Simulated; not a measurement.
Method: DFT PBE, scalar-relativistic, plane waves, PAW. All cells share a 420 eV cutoff and Γ-centred k meshes spaced about 0.3 Å⁻¹ or finer (0.25 for metals, 2π included). No spin polarisation.

Structures of SiSn7, relaxed with PBE:

A.

```
Si Sn
1.0
     6.72047    0.00000    0.00000
    -3.36024    5.82010    0.00000
     0.00000    0.00000    5.38996
Si Sn
1 7
Direct
  0.00000 0.00000 0.00000
  0.00413 0.50206 0.00000
  0.49794 0.50206 0.00000
  0.49794 0.99587 0.00000
  0.15813 0.31627 0.50000
  0.15813 0.84187 0.50000
  0.68373 0.84187 0.50000
  0.66667 0.33333 0.50000
```

B.

```
Si Sn
1.0
     6.41979    0.00000    0.00000
    -3.20989    5.55970    0.00000
     0.00000    0.00000    6.03666
Si Sn
1 7
Cartesian
  0.0000 0.0000 0.0000
  3.2099 0.0000 3.0183
  -1.6049 2.7799 3.0183
  1.6049 2.7799 3.0183
  0.0000 0.0000 3.0183
  3.2099 0.0000 0.0000
  -1.6049 2.7799 0.0000
  1.6049 2.7799 0.0000
```

C.

```
Si Sn
1.0
     6.50625    0.00000    0.00000
     0.00000    6.50625    0.00000
     0.00000    0.00000    6.50625
Si Sn
1 7
Direct
  0.00000 0.00000 0.00000
  0.23858 0.23858 0.23858
  0.00000 0.50000 0.50000
  0.50000 0.50000 0.00000
  0.50000 0.00000 0.50000
  0.76143 0.23858 0.76143
  0.76143 0.76143 0.23858
  0.23858 0.76143 0.76143
```

With PBE the energies per atom relative to A are: B −31 meV, C −128 meV.

Question: Does r2SCAN, as single points on these cells at 500 eV, keep the order?

Answer: The order stays C < B < A.

```
cell   group  coarse PBE screen (meV/atom, to 10)  PBE, fine mesh (meV/atom)  r2SCAN at the PBE cell (meV/atom)  r2SCAN pressure (GPa)  gap PBE (eV)  gap r2SCAN (eV)
   A   P-6m2                                    0                          0                                  0                   -1.3          0.00             0.00
   B  P6/mmm                                  -80                        -31                               -115                   -1.5          0.00             0.00
   C   P-43m                                 -130                       -128                               -306                   -1.6          0.00             0.00
```

Energies count from A, gaps are read on the mesh, and pressure is positive in compression.

Even the lowest cell shown lies +0.06 eV/atom against the elements' standard structures at this level. The zero gap of P-43m may come from the functional, which often closes small gaps. With atoms moved at random, C came back. A and B had no clear such test and can be saddle points.

Wall-clock times, where recorded: r2SCAN single point (3 runs, 8 atoms), 52 to 63 s each on one thread; PBE cell relaxation (3 runs, 8 atoms), 2 to 2.7 min each on one thread; PBE phonon run, 7.5 min on 3 threads. They ran on Intel Xeon Platinum 8259CL (Skylake/Cascade Lake). Launch command of the longest: `dft run input.yaml --threads 3 --pin off --max-ram 7680MiB --backend cpu --events-out ev --progress --plain --runs-dir out`. The times give a sense of scale, and aren't a controlled comparison. The hosts were shared with other jobs. The program was a development build.
